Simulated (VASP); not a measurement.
# C6H6 in VASP: a series of runs

The runs below take C6H6 through single point, relaxation of the atoms, with PBE.

All numbers are computed with VASP 6.6.1; they aren't measurements. Logs are shortened: lines on timing, memory, paths and dates and some standing lists are left out, and cuts for length are marked.

### 1 The structure

The cell holds a molecule in a box, 12 atoms: a = 14.000 Å, b = 13.000 Å, c = 12.000 Å, α = 90.00°, β = 90.00°, γ = 90.00°.

### 2 Single point, PBE

Input file INCAR:

```
  PREC = Accurate
  ENCUT = 520
  EDIFF = 1E-6
  ISMEAR = 0
  SIGMA = 0.01
  LREAL = F
  LASPH = T
  NELM = 100
  ALGO = Fast
  ISIF = 2
  LWAVE = F
  LCHARG = F
  GGA = PE
  NBANDS = 27
```

Input file KPOINTS:

```
regular mesh
0
Gamma
  1 1 1
```

Input file POSCAR:

```
HC
1.0
   14.0000000000      0.0000000000      0.0000000000
    0.0000000000     13.0000000000      0.0000000000
    0.0000000000      0.0000000000     12.0000000000
C H
6 6
Direct
    0.4004582059      0.4926884842      0.5000000000
    0.4443490923      0.5891811772      0.5000000000
    0.5438912301      0.5964921420      0.5000000000
    0.5995417941      0.5073115158      0.5000000000
    0.5556509077      0.4108188228      0.5000000000
    0.4561087699      0.4035078580      0.5000000000
    0.3227398358      0.4869788693      0.5000000000
    0.4008989578      0.6588104169      0.5000000000
    0.5781599687      0.6718299188      0.5000000000
    0.6772601642      0.5130211307      0.5000000000
    0.5991010422      0.3411895831      0.5000000000
    0.4218400313      0.3281700812      0.5000000000
```

Potentials or basis: VASP PAW PBE potentials, release 64 (C, H).

On the command line:

```bash
$ cat potpaw_PBE.64/C/POTCAR potpaw_PBE.64/H/POTCAR > POTCAR
$ mpirun -np 1 vasp_gam > vasp.out
```

OUTCAR:

```text
PREC = Accurate
   ENCUT = 520
   EDIFF = 1E-6
   ISMEAR = 0
   LREAL = F
   LASPH = T
   NELM = 100
   ISIF = 2
   GGA = PE

 ion  position               nearest neighbor table
   1  0.400  0.493  0.500-   7 1.09   6 1.40   2 1.40
   2  0.444  0.589  0.500-   8 1.09   1 1.40   3 1.40
   3  0.544  0.596  0.500-   9 1.09   4 1.40   2 1.40
   4  0.600  0.507  0.500-  10 1.09   3 1.40   5 1.40
   5  0.556  0.411  0.500-  11 1.09   4 1.40   6 1.40
   6  0.456  0.404  0.500-  12 1.09   1 1.40   5 1.40
   7  0.323  0.487  0.500-   1 1.09
   8  0.401  0.659  0.500-   2 1.09
   9  0.578  0.672  0.500-   3 1.09
  10  0.677  0.513  0.500-   4 1.09
  11  0.599  0.341  0.500-   5 1.09
  12  0.422  0.328  0.500-   6 1.09

  LATTYP: Found a simple orthorhombic cell.
 ALAT       =    12.0000000000
 B/A-ratio  =     1.0833333333
 C/A-ratio  =     1.1666666667

  Lattice vectors:

 A1 = (   0.0000000000,   0.0000000000, -12.0000000000)
 A2 = (   0.0000000000,  13.0000000000,   0.0000000000)
 A3 = (  14.0000000000,   0.0000000000,   0.0000000000)

Analysis of symmetry for initial positions (statically):
=====================================================================
 Subroutine PRICEL returns:
 Original cell was already a primitive cell.

 Routine SETGRP: Setting up the symmetry group for a
 simple orthorhombic supercell.

 Subroutine GETGRP returns: Found  4 space group operations
 (whereof  4 operations were pure point group operations)
 out of a pool of  8 trial point group operations.

The static configuration has the point symmetry C_2h.

Analysis of symmetry for dynamics (positions and initial velocities):
=====================================================================
 Subroutine PRICEL returns:
 Original cell was already a primitive cell.

 Routine SETGRP: Setting up the symmetry group for a
 simple orthorhombic supercell.

 Subroutine GETGRP returns: Found  4 space group operations
 (whereof  4 operations were pure point group operations)
 out of a pool of  8 trial point group operations.

The dynamic configuration has the point symmetry C_2h.

 Subroutine INISYM returns: Found  4 space group operations
 (whereof  4 operations are pure point group operations),
 and found     1 'primitive' translations

----------------------------------------------------------------------------------------

                                     Primitive cell

  volume of cell :    2184.0000

  direct lattice vectors                    reciprocal lattice vectors
    14.000000000  0.000000000  0.000000000     0.071428571  0.000000000  0.000000000
     0.000000000 13.000000000  0.000000000     0.000000000  0.076923077  0.000000000
     0.000000000  0.000000000 12.000000000     0.000000000  0.000000000  0.083333333

  length of vectors
    14.000000000 13.000000000 12.000000000     0.071428571  0.076923077  0.083333333

  position of ions in fractional coordinates (direct lattice)
     0.400458206  0.492688484  0.500000000
     0.444349092  0.589181177  0.500000000
     0.543891230  0.596492142  0.500000000
     0.599541794  0.507311516  0.500000000
     0.555650908  0.410818823  0.500000000
     0.456108770  0.403507858  0.500000000
     0.322739836  0.486978869  0.500000000
     0.400898958  0.658810417  0.500000000
     0.578159969  0.671829919  0.500000000
     0.677260164  0.513021131  0.500000000
     0.599101042  0.341189583  0.500000000
     0.421840031  0.328170081  0.500000000

  ion indices of the primitive-cell ions
   primitive index   ion index
                 1           1
                 2           2
                 3           3
                 4           4
                 5           5
                 6           6
                 7           7
                 8           8
                 9           9
                10          10
                11          11
                12          12

----------------------------------------------------------------------------------------

 KPOINTS: regular mesh

Automatic generation of k-mesh.
 Grid dimensions read from file:
 generate k-points for:    1    1    1

 Generating k-lattice:

  Cartesian coordinates                     Fractional coordinates (reciprocal lattice)
     0.071428571  0.000000000  0.000000000     1.000000000  0.000000000  0.000000000
     0.000000000  0.076923077  0.000000000     0.000000000  1.000000000  0.000000000
     0.000000000  0.000000000  0.083333333     0.000000000  0.000000000  1.000000000

  Length of vectors
     0.071428571  0.076923077  0.083333333

  Shift w.r.t. Gamma in fractional coordinates (k-lattice)
     0.000000000  0.000000000  0.000000000

 Subroutine IBZKPT returns following result:
 ===========================================

 Found      1 irreducible k-points:

 Following reciprocal coordinates:
            Coordinates               Weight
  0.000000  0.000000  0.000000      1.000000
   k-points           NKPTS =      1   k-points in BZ     NKDIM =      1   number of bands    NBANDS=     27
   number of dos      NEDOS =    301   number of ions     NIONS =     12
   total plane-waves  NPLWV = 952560
   dimension x,y,z NGX =   108 NGY =   98 NGZ =   90
   dimension x,y,z NGXF=   216 NGYF=  196 NGZF=  180
   ions per type =               6   6
   NGX,Y,Z   is equivalent  to a cutoff of  12.82, 12.53, 12.47 a.u.
   NGXF,Y,Z  is equivalent  to a cutoff of  25.65, 25.06, 24.94 a.u.
 SYSTEM =  unknown system
   PREC   = accura    normal or accurate (medium, high low for compatibility)
   ISTART =      0    job   : 0-new  1-cont  2-samecut
   ICHARG =      2    charge: 1-file 2-atom 10-const
   ISPIN  =      1    spin polarized calculation?
   LNONCOLLINEAR =      F non collinear calculations
   LSORBIT =      F    spin-orbit coupling
   LASPH  =      T    aspherical Exc in radial PAW
   ENCUT  =  520.0 eV  38.22 Ry    6.18 a.u.  26.03 24.17 22.31*2*pi/ulx,y,z
   NELM   =    100;   NELMIN=  2; NELMDL= -5     # of ELM steps
   EDIFF  = 0.1E-05   stopping-criterion for ELM
   LREAL  =      F    real-space projection
   EDIFFG = 0.1E-04   stopping-criterion for IOM
   NSW    =      0    number of steps for IOM
   IBRION =     -1    ionic relax: 0-MD 1-quasi-New 2-CG
   NFREE  =      0    steps in history (QN), initial steepest desc. (CG)
   ISIF   =      2    stress and relaxation
   ISYM   =      2    0-nonsym 1-usesym 2-fastsym
   POTIM  = 0.5000    time-step for ionic-motion
   TEBEG  =    0.0;   TEEND  =   0.0 temperature during run
   PSTRESS=    0.0 pullay stress
   NELECT =      30.0000    total number of electrons
   NUPDOWN=      -1.0000    fix difference up-down
   EMIN   =  10.00;   EMAX   =-10.00  energy-range for DOS
   EFERMI =   0.00;   METHOD = LEGACY
   ISMEAR =     0;   SIGMA  =   0.01  broadening in eV -4-tet -1-fermi 0-gaus
   EFERMI_NEDOS =   21; number of points for ismear=-14 and -15
   IALGO  =     68    algorithm
   IMIX   =      4    mixing-type and parameters
     AMIX     =   0.40;   BMIX     =  1.00
     AMIX_MAG =   1.60;   BMIX_MAG =  1.00
  volume/ion in A,a.u.               =     182.00      1228.20
  Fermi-wavevector in a.u.,A,eV,Ry     =   0.392071  0.740906  2.091480  0.153719
  Thomas-Fermi vector in A             =   1.335169
   LORBIT       =      0    0 simple, 1 ext, 2 COOP (PROOUT), +10 PAW based schemes
   GGA     = PE    functional components
   LHFCALC =     F    Hartree Fock is set to
   AEXX    =    0.0000 exact exchange contribution
   IVDW    =     0    specifies the selected vdW correction
   LEPSILON=     F    determine dielectric tensor
   LRPA    =     F    only Hartree local field effects (RPA)
 non-spin polarized calculation
 RMM-DIIS sequential band-by-band and
 Gauss-broadening in eV      SIGMA  =   0.01
  energy-cutoff  :      520.00
  volume of cell :     2184.00
 maximum number of plane-waves:     29381
 NGX is ok and might be reduce to   108
   NGX = 53   NGY = 49   NGZ = 45

 number of electron      29.9999998 magnetization

 Free energy of the ion-electron system (eV)
  ---------------------------------------------------
  ext. energy  EPLUGINS =         0.00000000
  ---------------------------------------------------
  free energy    TOTEN  =       -76.01811761 eV

  energy without entropy =      -76.01811761  energy(sigma->0) =      -76.01811761

 E-fermi :  -6.0091     XC(G=0):  -0.7717

 val. band max:       -6.0964902804   @ k =   0.0000   0.0000   0.0000
 cond. band min:      -0.9954221766   @ k =   0.0000   0.0000   0.0000
 fundamental gap:      5.1010681038
 Fermi energy:        -6.0091324312

 k-point     1 :       0.0000    0.0000    0.0000
  band No.  band energies     occupation
      1     -20.9620      2.00000
      2     -18.1771      2.00000
      3     -18.1771      2.00000
      4     -14.5600      2.00000
      5     -14.5599      2.00000
      6     -12.6224      2.00000
[... 19 lines left out ...]
     26       1.3655      0.00000
     27       1.4926      0.00000

------------------------ aborting loop because EDIFF is reached ----------------------------------------

  FORCE on cell =-STRESS in cart. coord.  units (eV):
  Direction    XX          YY          ZZ          XY          YZ          ZX
  --------------------------------------------------------------------------------------
  -------------------------------------------------------------------------------------
  Total        0.1302559      0.1308649     -0.1201777     -0.0000572      0.0000000      0.0000000
  in kB        0.0955554      0.0960022     -0.0881621     -0.0000420      0.0000000      0.0000000
  external PRESSURE =       0.0344652 kB  Pullay stress =       0.0000000 kB

 VOLUME and BASIS-vectors are now :
 -----------------------------------------------------------------------------
  energy-cutoff  :      520.00
  volume of cell :     2184.00
      direct lattice vectors                 reciprocal lattice vectors
    14.000000000  0.000000000  0.000000000     0.071428571  0.000000000  0.000000000
     0.000000000 13.000000000  0.000000000     0.000000000  0.076923077  0.000000000
     0.000000000  0.000000000 12.000000000     0.000000000  0.000000000  0.083333333

 POSITION                                       TOTAL-FORCE (eV/Angst)
 -----------------------------------------------------------------------------------
      5.60641      6.40495      6.00000        -0.033411     -0.002236      0.000000
      6.22089      7.65936      6.00000        -0.018346      0.027777      0.000000
      7.61448      7.75440      6.00000         0.014402      0.030190      0.000000
      8.39359      6.59505      6.00000         0.033411      0.002236      0.000000
      7.77911      5.34064      6.00000         0.018346     -0.027777      0.000000
      6.38552      5.24560      6.00000        -0.014402     -0.030190     -0.000000
      4.51836      6.33073      6.00000        -0.017056     -0.001092      0.000000
      5.61259      8.56454      6.00000        -0.009471      0.014213     -0.000000
      8.09424      8.73379      6.00000         0.007532      0.015240      0.000000
      9.48164      6.66927      6.00000         0.017056      0.001092     -0.000000
      8.38741      4.43546      6.00000         0.009471     -0.014213      0.000000
      5.90576      4.26621      6.00000        -0.007532     -0.015240      0.000000
 -----------------------------------------------------------------------------------
    total drift:                                0.000000     -0.000000      0.000000

  FREE ENERGIE OF THE ION-ELECTRON SYSTEM (eV)
  ---------------------------------------------------
  free  energy   TOTEN  =       -76.0181176143 eV

  energy  without entropy=      -76.0181176143  energy(sigma->0) =      -76.01811761
```

Wall time 2.3 min (1 thread of AMD EPYC 9R45 (Zen 5), shared host); peak memory 1.6 GiB.

Results:

| Item | Value |
| --- | --- |
| Free energy | -76.0181 eV |
| Largest force | 0.033 eV/Å |
| Gap between the frontier levels | 5.10 eV |

Forces on the atoms (eV/Å):
```
C   -0.033 -0.002  0.000
C   -0.018  0.028  0.000
C    0.014  0.030  0.000
C    0.033  0.002  0.000
C    0.018 -0.028  0.000
C   -0.014 -0.030  0.000
H   -0.017 -0.001  0.000
H   -0.009  0.014  0.000
H    0.008  0.015  0.000
H    0.017  0.001  0.000
H    0.009 -0.014  0.000
H   -0.008 -0.015  0.000
```

(Continued in part 2 of 2.)
